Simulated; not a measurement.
# K4I2O9: a single-point run

Wanted: field gradients for K4I2O9.

Program: an electronic-structure code. Level of theory: DFT, PBE, plane-wave PAW, default files, scalar-relativistic (as first typed). These are calculated values, not measurements.

### 1 Starting point

Symmetry: P6_3/mmc, No. 194, hexagonal system. The conventional cell has a = 6.210 Å, b = 6.210 Å, c = 15.360 Å, α = 90.00°, β = 90.00°, γ = 120.00°. K (site symmetry -6m2) has 12 O at 3.05 to 3.12 Å as nearest neighbours. K (site symmetry -3m) has 6 O at 2.51 Å as nearest neighbours. Around K (site symmetry 3m) lie 12 O at 3.11 to 3.36 Å. I (site symmetry 3m) is surrounded by 6 O at 1.82 to 2.05 Å. O (site symmetry m) has 1 I at 1.82 Å and 1 K at 2.51 Å as nearest neighbours. O (site symmetry mm2) is surrounded by 2 I at 2.05 Å.

Coordinates:

```cif
data_structure
_symmetry_space_group_name_H-M 'P 1'
_symmetry_Int_Tables_number 1
_cell_length_a 6.2100
_cell_length_b 6.2100
_cell_length_c 15.3600
_cell_angle_alpha 90.000
_cell_angle_beta 90.000
_cell_angle_gamma 120.000
_cell_volume 512.99
loop_
_atom_site_label
_atom_site_type_symbol
_atom_site_fract_x
_atom_site_fract_y
_atom_site_fract_z
_atom_site_occupancy
K1 K 0.00000 0.00000 0.25000 1
K2 K 0.00000 0.00000 0.75000 1
K3 K 0.00000 0.00000 0.00000 1
K4 K 0.00000 0.00000 0.50000 1
K5 K 0.33333 0.66667 0.09287 1
K6 K 0.66667 0.33333 0.59287 1
K7 K 0.33333 0.66667 0.40713 1
K8 K 0.66667 0.33333 0.90713 1
I1 I 0.33333 0.66667 0.65591 1
I2 I 0.66667 0.33333 0.15591 1
I3 I 0.33333 0.66667 0.84409 1
I4 I 0.66667 0.33333 0.34409 1
O1 O 0.18465 0.36931 0.59944 1
O2 O 0.81535 0.18465 0.09944 1
O3 O 0.63069 0.81535 0.59944 1
O4 O 0.81535 0.63069 0.09944 1
O5 O 0.18465 0.81535 0.59944 1
O6 O 0.36931 0.18465 0.09944 1
O7 O 0.63069 0.81535 0.90056 1
O8 O 0.81535 0.18465 0.40056 1
O9 O 0.18465 0.36931 0.90056 1
O10 O 0.36931 0.18465 0.40056 1
O11 O 0.18465 0.81535 0.90056 1
O12 O 0.81535 0.63069 0.40056 1
O13 O 0.53155 0.06310 0.25000 1
O14 O 0.46845 0.53155 0.75000 1
O15 O 0.93690 0.46845 0.25000 1
O16 O 0.46845 0.93690 0.75000 1
O17 O 0.53155 0.46845 0.25000 1
O18 O 0.06310 0.53155 0.75000 1
```

### 2 Input and run

File input.yaml:

```yaml
crystal:
  lattice:
    - [6.21, 0.0, 0.0]
    - [-3.105, 5.3780177575, 0.0]
    - [0.0, 0.0, 15.36]
  atoms:
    - { symbol: K, position: [0.0, 0.0, 0.25] }
    - { symbol: K, position: [0.0, 0.0, 0.75] }
    - { symbol: K, position: [0.0, 0.0, 0.0] }
    - { symbol: K, position: [0.0, 0.0, 0.5] }
    - { symbol: K, position: [0.3333333333, 0.6666666667, 0.0928717451] }
    - { symbol: K, position: [0.6666666667, 0.3333333333, 0.5928717451] }
    - { symbol: K, position: [0.3333333333, 0.6666666667, 0.4071282549] }
    - { symbol: K, position: [0.6666666667, 0.3333333333, 0.9071282549] }
    - { symbol: I, position: [0.3333333333, 0.6666666667, 0.6559090178] }
    - { symbol: I, position: [0.6666666667, 0.3333333333, 0.1559090178] }
    - { symbol: I, position: [0.3333333333, 0.6666666667, 0.8440909822] }
    - { symbol: I, position: [0.6666666667, 0.3333333333, 0.3440909822] }
    - { symbol: O, position: [0.184652547, 0.369305094, 0.5994392777] }
    - { symbol: O, position: [0.815347453, 0.184652547, 0.0994392777] }
    - { symbol: O, position: [0.630694906, 0.815347453, 0.5994392777] }
    - { symbol: O, position: [0.815347453, 0.630694906, 0.0994392777] }
    - { symbol: O, position: [0.184652547, 0.815347453, 0.5994392777] }
    - { symbol: O, position: [0.369305094, 0.184652547, 0.0994392777] }
    - { symbol: O, position: [0.630694906, 0.815347453, 0.9005607223] }
    - { symbol: O, position: [0.815347453, 0.184652547, 0.4005607223] }
    - { symbol: O, position: [0.184652547, 0.369305094, 0.9005607223] }
    - { symbol: O, position: [0.369305094, 0.184652547, 0.4005607223] }
    - { symbol: O, position: [0.184652547, 0.815347453, 0.9005607223] }
    - { symbol: O, position: [0.815347453, 0.630694906, 0.4005607223] }
    - { symbol: O, position: [0.5315481811, 0.0630963622, 0.25] }
    - { symbol: O, position: [0.4684518189, 0.5315481811, 0.75] }
    - { symbol: O, position: [0.9369036378, 0.4684518189, 0.25] }
    - { symbol: O, position: [0.4684518189, 0.9369036378, 0.75] }
    - { symbol: O, position: [0.5315481811, 0.4684518189, 0.25] }
    - { symbol: O, position: [0.0630963622, 0.5315481811, 0.75] }
kpoints:
  mp_grid: { grid: [4, 4, 2] }
scf:
  occupations: { method: fermi_dirac, width: 2.0 }
  max_iter: 80
hamiltonian:
  xc: pbe
  pseudopotentials: { kind: paw }
output:
  forces: true
  stress: true
  populations: true
  efg:
    quadrupole_moments_barn: { K: 0.0603, I: -0.68822, O: -0.02558 }
    contact_densities: true
```

The run is started by

```bash
dft run input.yaml --threads 1 --pin off --max-ram 3072MiB --backend cpu --events-out ev --progress --plain --runs-dir out
```

**Question.** How will this run end, and is anything wrong with its input?

The program finished normally, with warnings (gradients without spin orbit). It gives a pressure of 26 GPa and a largest force of 4.5 eV/Å, which is large; a structure far from rest gives such values too, whatever the setting.

The suspect setting: scf.occupations.width is 2.0. A smearing this wide moves electrons out of filled levels into empty ones. A Fermi-Dirac width of 2 eV is an electron temperature of 23200 K.

Run again and compare: set scf.occupations.width to 0.02.

Of two timed runs behind this (inputs of 30 atoms), the shorter took 3.4 min of wall time and the longer 27 min, on one thread of Arm Neoverse V1. The hosts were shared, so the times are rough. The program was a development build.
